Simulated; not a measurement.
## Property card for HfB5

All numbers below come from DFT PBE, scalar-relativistic, plane waves, PAW.

Plane waves to 420 eV, a k mesh through Γ of 12×12×12 on the computed 6-atom cell and Gaussian smearing (0.10 eV); no spin polarisation.

The structure is relaxed at this level of theory with its symmetry kept, and needn't be the ground state of this composition.

```
Hf B
1.0
     4.59482    0.00000    0.00000
    -2.29741    3.97923    0.00000
     0.00000    0.00000    2.94378
Hf B
1 5
Direct
  0.00000 0.00000 0.00000
  0.33333 0.66667 0.50000
  0.66667 0.33333 0.50000
  0.50000 0.00000 0.00000
  0.00000 0.50000 0.00000
  0.50000 0.50000 0.00000
```

| Property | Result |
| --- | --- |
| Space group | P6/mmm (No. 191) |
| Volume per atom | 8.97 Å³ |
| Formation energy from the elements' standard states (uncorrected) | +0.905 eV/atom |
| Kohn–Sham band gap | none (metal) |
| Density of states at the Fermi level | 2.1 states/eV per cell |
| Orbital (Löwdin) character within 0.5 eV of the Fermi level | B 2p 48 %, Hf 5d 32 %, B 2s 15 % |
| Bader charge by site (e) | Hf (1 in the cell) 1.26, B (2 in the cell) -0.12, B (3 in the cell) -0.34 |

Spin-orbit coupling is left out, which matters for the bands of heavy elements.

Another cell of HfB5 relaxed alike, in P-6m2, lies 1.02 eV/atom lower, so this cell isn't the stable form at this level.

The cell was found from a structure generator's guess, not taken from experiment. Löwdin shares on free-atom orbitals overweight diffuse shells.

Wall time of the runs with 6 atoms in the input, where recorded: PBE cell relaxation (2 runs), 36 to 46 s each; PBE single point, 62 s. They ran on one thread of Intel Xeon Platinum 8488C (Sapphire Rapids). Launch command: `dft run input.yaml --threads 1 --pin off --max-ram 2560MiB --backend cpu --events-out ev --progress --plain --runs-dir out`. The times give a sense of scale, and aren't a controlled comparison. The hosts were shared with other jobs. The program was a development build.
